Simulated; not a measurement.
# ZrO₂ — Zr-91 NMR of the central transition

Cell: a structure deposited in the COD whose atoms were relaxed with PBE, the cell held.

Space group P2_1/c (No. 14); a = 5.1505, b = 5.2116, c = 5.3173 Å, β = 99.23°.

```
site  Wyckoff  site symmetry       x       y       z
  Zr       4e              1  0.2766  0.0423  0.2097
  O5       4e              1  0.0705  0.3363  0.3412
  O9       4e              1  0.4483  0.7577  0.4791
```

One atom of each set is listed.

Computed with an electronic-structure code: DFT, r2SCAN, plane waves and PAW (field gradients read without the response of the frozen cores, which leaves them typically 4 to 6 % off), scalar-relativistic, 500 eV cutoff, Γ-centred 5×5×5 k-points, Fermi–Dirac smearing 0.02 eV.

Zr-91 has I = 5/2 and Q = -176.0 mb (Pyykkö 2018); at 14.1 T its Larmor frequency is ν₀ = 56.0 MHz. Only the quadrupole interaction is simulated: positions count from each site's isotropic chemical shift, and shift anisotropy, dipolar and J coupling are left out.

Question: What does the Zr-91 spectrum (static powder) show for each site?

Answer: 

| site | first shell | C_Q (MHz) | η | P_Q (MHz) | δ_QIS (ppm) | breadth (kHz) |
| --- | --- | --- | --- | --- | --- | --- |
| Zr | 7 O at 2.05–2.25 Å | -23.4 | 0.10 | 23.4 | -1050 | 334 |

δ_QIS = −(ν_Q²/30ν₀²)[I(I+1) − 3/4](1 + η²/3) × 10⁶ ppm with ν_Q = 3|C_Q|/[2I(2I−1)]; it falls as 1/B₀² in ppm, and the breadth as 1/B₀ in kHz.

Without spin–orbit coupling (the program notes it for Zr) the gradients can shift by some per cent, and by up to a factor of two, as the program warns.

The run behind this (12 atoms in its input) took 25 s (wall time) on one thread of AMD EPYC 9R14 (Zen 4), with a peak memory of 0.87 GiB. Command: `dft run input.yaml --threads 1 --pin off --max-ram 3072MiB --backend cpu --events-out ev --progress --plain --runs-dir out`. The host was shared, and the program was a development build.
